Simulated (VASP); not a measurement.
Runs of VASP 6.6.1 on Hf2CO2. The cell holds a slab with vacuum, 5 atoms: a = 3.260 Å, b = 3.260 Å, c = 34.000 Å, α = 90.00°, β = 90.00°, γ = 120.00°. The cell was built by a generator and needn't be a form met in nature.

```tsv
task	cell	smearing	gap on the mesh (eV)	largest force (eV/Å)
single point	P-3m1, 62.6 Å³/atom	gaussian 0.1 eV	1.03	0.17
single point	P-3m1, 62.6 Å³/atom	gaussian 0.02 eV	1.03	0.17
single point	strain along x +0.020, atoms relaxed	gaussian 0.02 eV	1.04	0.17
relaxation of the atoms	atoms relaxed from: strain along x +0.020, atoms relaxed	gaussian 0.02 eV	(a)	0.01
single point	P-3m1, 64.74 Å³/atom	gaussian 0.1 eV	0.77	4.00
```

Alike in all rows: level PBE+D3(BJ); potentials or basis VASP PAW PBE potentials, release 64 (Hf_pv, C, O); no spin polarisation; k mesh 9 × 9 × 1; cutoff (eV) 520.

Q: Estimate the missing entries.

A: (a) 1.06.

Caveats: spin-orbit coupling is left out, which moves the levels of the heavy elements.

A k mesh can miss the band edges, and the runs leave out spin-orbit coupling on Hf.

Wall times with 5 atoms in the input: PBE+D3(BJ) single point (4 runs), 1.9 to 6 min each; PBE+D3(BJ) relaxation, 22 min. They ran on one MPI rank of Intel Xeon Platinum 8375C (Ice Lake). Launch command: `mpirun -np 1 vasp_std > vasp.out`. This isn't a like-for-like benchmark. The hosts were shared with other jobs.
